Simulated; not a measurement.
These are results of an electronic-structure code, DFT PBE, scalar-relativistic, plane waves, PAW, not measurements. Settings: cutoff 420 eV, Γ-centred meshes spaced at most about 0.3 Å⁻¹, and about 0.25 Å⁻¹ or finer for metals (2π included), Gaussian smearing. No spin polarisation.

These are static total energies at zero pressure.

Question: Which of these relaxed structures of Be3Te is the lowest in energy?
A.

```cif
data_structure
_symmetry_space_group_name_H-M 'R-3c:H'
_symmetry_Int_Tables_number 167
_cell_length_a 5.7580
_cell_length_b 5.7580
_cell_length_c 12.1604
_cell_angle_alpha 90.000
_cell_angle_beta 90.000
_cell_angle_gamma 120.000
_cell_volume 349.15
loop_
_atom_site_label
_atom_site_type_symbol
_atom_site_symmetry_multiplicity
_atom_site_Wyckoff_symbol
_atom_site_fract_x
_atom_site_fract_y
_atom_site_fract_z
_atom_site_occupancy
Be1 Be 18 e 0.54837 0.66667 0.41667 1
Te1 Te 6 b 0.33333 0.66667 0.16667 1
```

B.

```cif
data_structure
_symmetry_space_group_name_H-M 'P-3m1'
_symmetry_Int_Tables_number 164
_cell_length_a 4.1078
_cell_length_b 4.1078
_cell_length_c 7.9673
_cell_angle_alpha 90.000
_cell_angle_beta 90.000
_cell_angle_gamma 120.000
_cell_volume 116.43
loop_
_atom_site_label
_atom_site_type_symbol
_atom_site_symmetry_multiplicity
_atom_site_Wyckoff_symbol
_atom_site_fract_x
_atom_site_fract_y
_atom_site_fract_z
_atom_site_occupancy
Be1 Be 3 e 0.50000 0.00000 0.00000 1
Be2 Be 1 b 0.00000 0.00000 0.50000 1
Be3 Be 2 c 0.00000 0.00000 0.87816 1
Te1 Te 2 d 0.33333 0.66667 0.32230 1
```

C.

```cif
data_structure
_symmetry_space_group_name_H-M 'P-3'
_symmetry_Int_Tables_number 147
_cell_length_a 4.1121
_cell_length_b 4.1121
_cell_length_c 8.9927
_cell_angle_alpha 90.000
_cell_angle_beta 90.000
_cell_angle_gamma 120.000
_cell_volume 131.69
loop_
_atom_site_label
_atom_site_type_symbol
_atom_site_symmetry_multiplicity
_atom_site_Wyckoff_symbol
_atom_site_fract_x
_atom_site_fract_y
_atom_site_fract_z
_atom_site_occupancy
Be1 Be 6 g 0.66609 0.99399 0.90458 1
Te1 Te 2 d 0.33333 0.66667 0.31252 1
```

Answer: C. The next of these, B, lies 90 meV/atom higher. Forms: C P-3; B P-3m1; A R-3c. Counting Be atoms around Te (those within 1.25 times the shortest such distance or 1.15 times the sum of covalent radii, 1.27 where that leaves under three; the shortest distance is added where it exceeds 1.18 times the sum of covalent radii): C has Te 3; B has Te 9 from 2.8 Å; A has Te 6. All come from invented guesses. The lowest form computed isn't among them: it has space group P3 (No. 143), 15.2 Å³/atom and lies 152 meV/atom below the best shown. Even the lowest of the cells shown lies +0.18 eV/atom against the elements.

Spin–orbit coupling, which can matter for Te, is left out. Cells relaxed within their symmetry can be saddle points. Some candidate types were left out of the draw beforehand, so a known form may be missing.
